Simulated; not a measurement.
# Yb5Ge9Pd10: frames of a relaxation, V_Ge, charge +0, atoms relaxed at the host's cell

Level of theory: PBE, no spin polarisation, scalar-relativistic; plane waves to 420 eV (PAW set soft_2), k-mesh 3×3×3.

Positions in Å and forces in eV/Å; free energies count from the last frame.

```
24
Lattice="-6.460 -2.153 5.099 -2.153 6.460 -5.099 2.153 -6.460 -5.099" Properties=species:S:1:pos:R:3:forces:R:3 pbc="T T T" step=1 dE=0.320eV
Yb   -2.153   -2.153   -5.099   -0.046   -0.043   -0.057
Yb    0.000    0.000    0.000    0.079   -0.061   -0.031
Yb   -2.153    2.153   -5.099    0.125    0.116    0.063
Yb   -4.307   -4.307    0.000   -0.010   -0.029    0.134
Yb   -4.307    0.000    0.000   -0.118    0.113    0.036
Pd   -4.219   -2.170    2.458   -0.706   -0.057    0.442
Pd   -2.153    0.000   -2.549    0.148   -0.034   -0.072
Pd   -2.153   -4.307   -2.549    0.091   -0.120    0.094
Pd    0.000   -2.153   -7.648    0.010   -0.044   -0.066
Pd   -6.463   -0.030   -2.510   -0.041    0.317   -0.206
Pd   -4.277    2.037   -2.483   -0.406    0.641   -0.196
Pd   -0.055   -2.229   -2.501    0.491    0.526   -0.268
Pd   -2.153    0.000   -7.648    0.014    0.015   -0.033
Pd   -6.460    0.000    2.549    0.054    0.163   -0.080
Pd   -4.307   -2.153   -2.549    0.002    0.413    0.230
Ge   -2.153   -2.153   -1.245   -0.049   -0.033    0.155
Ge   -2.153   -6.460   -1.245   -0.077   -0.330   -0.132
Ge   -2.153    2.153   -1.245    0.058    0.096    0.059
Ge    0.000    0.000   -6.343    0.028   -0.011    0.088
Ge   -4.262   -4.196   -3.857   -0.308   -0.775   -0.681
Ge   -4.307    4.307   -3.854    0.442   -0.396    0.030
Ge   -4.307    0.000   -3.854   -0.171   -0.144    0.026
Ge    0.000   -4.307   -3.854    0.168   -0.034    0.117
Ge   -6.460   -2.153    1.245    0.222   -0.290    0.349
```

```
24
Lattice="-6.460 -2.153 5.099 -2.153 6.460 -5.099 2.153 -6.460 -5.099" Properties=species:S:1:pos:R:3:forces:R:3 pbc="T T T" step=2 dE=0.047eV
Yb   -2.163   -2.166   -5.104   -0.017   -0.007    0.011
Yb    0.012   -0.016    0.005    0.013   -0.019   -0.006
Yb   -2.117    2.182   -5.092    0.005   -0.014   -0.009
Yb   -4.308   -4.314    0.019    0.014   -0.008   -0.015
Yb   -4.333    0.025    0.005    0.020   -0.004   -0.010
Pd   -4.268   -2.232    2.533   -0.245    0.016    0.237
Pd   -2.137    0.002   -2.554   -0.038   -0.001   -0.025
Pd   -2.167   -4.342   -2.556    0.091    0.006    0.057
Pd    0.006   -2.145   -7.662    0.016    0.072    0.001
Pd   -6.465    0.030   -2.511    0.020    0.125   -0.035
Pd   -4.345    2.113   -2.498   -0.113    0.147   -0.040
Pd    0.032   -2.163   -2.514    0.162    0.083   -0.037
Pd   -2.153   -0.006   -7.651   -0.010    0.017   -0.040
Pd   -6.470    0.006    2.546   -0.038    0.064   -0.032
Pd   -4.288   -2.175   -2.568    0.064    0.183    0.120
Ge   -2.114   -2.168   -1.248   -0.079   -0.044   -0.010
Ge   -2.167   -6.511   -1.245    0.024   -0.089   -0.089
Ge   -2.182    2.172   -1.249    0.017   -0.044    0.015
Ge    0.015    0.023   -6.346    0.023   -0.002   -0.028
Ge   -4.287   -4.270   -3.943   -0.105   -0.250   -0.260
Ge   -4.319    4.273   -3.834    0.187   -0.005   -0.038
Ge   -4.320    0.012   -3.839    0.030   -0.115    0.074
Ge    0.015   -4.288   -3.838   -0.036   -0.076    0.081
Ge   -6.432   -2.165    1.262   -0.005   -0.036    0.078
```

```
24
Lattice="-6.460 -2.153 5.099 -2.153 6.460 -5.099 2.153 -6.460 -5.099" Properties=species:S:1:pos:R:3:forces:R:3 pbc="T T T" step=5 dE=0.000eV
Yb   -2.154   -2.167   -5.092   -0.007   -0.002    0.000
Yb    0.013   -0.011    0.007    0.001   -0.006    0.000
Yb   -2.144    2.157   -5.093    0.006    0.003    0.000
Yb   -4.302   -4.312    0.013    0.000    0.000    0.005
Yb   -4.311    0.001    0.006   -0.001    0.005    0.001
Pd   -4.297   -2.252    2.597   -0.001    0.003    0.003
Pd   -2.148   -0.005   -2.548   -0.001   -0.001   -0.002
Pd   -2.178   -4.356   -2.566    0.006    0.000    0.001
Pd    0.032   -2.115   -7.665   -0.005    0.001    0.001
Pd   -6.460    0.087   -2.503    0.001   -0.002    0.003
Pd   -4.386    2.143   -2.505    0.001    0.001    0.002
Pd    0.088   -2.153   -2.504   -0.001    0.000    0.003
Pd   -2.149   -0.006   -7.646    0.001    0.000   -0.003
Pd   -6.498    0.026    2.532   -0.001   -0.007    0.001
Pd   -4.260   -2.189   -2.567    0.001    0.006    0.001
Ge   -2.095   -2.187   -1.255    0.002   -0.001   -0.005
Ge   -2.178   -6.524   -1.256   -0.001   -0.001   -0.005
Ge   -2.203    2.177   -1.254   -0.002    0.001   -0.006
Ge    0.032    0.053   -6.355    0.001    0.001   -0.004
Ge   -4.303   -4.312   -4.033    0.000   -0.001   -0.004
Ge   -4.306    4.285   -3.823    0.005    0.002    0.003
Ge   -4.319   -0.004   -3.824    0.001   -0.004    0.002
Ge    0.007   -4.296   -3.822   -0.004   -0.002    0.002
Ge   -6.438   -2.159    1.275   -0.002    0.003    0.003
```

Caveats: 4f shell without a U, which puts 4f levels too near the Fermi level.

Wall times: PBE single point (25 atoms), 9.2 s; PBE cell relaxation (2 runs, 5 atoms), 7.7 to 18 s each; PBE relaxation (24 atoms), 2.1 min. They ran on 8 threads of Intel Xeon 6975P-C (Granite Rapids). Launch command: `dft run input.yaml --threads 8 --pin off --max-ram 14336MiB --backend cpu --events-out ev --progress --plain --runs-dir out`. Each time covers all that its run computed. The machines were shared, and the program was a development build.
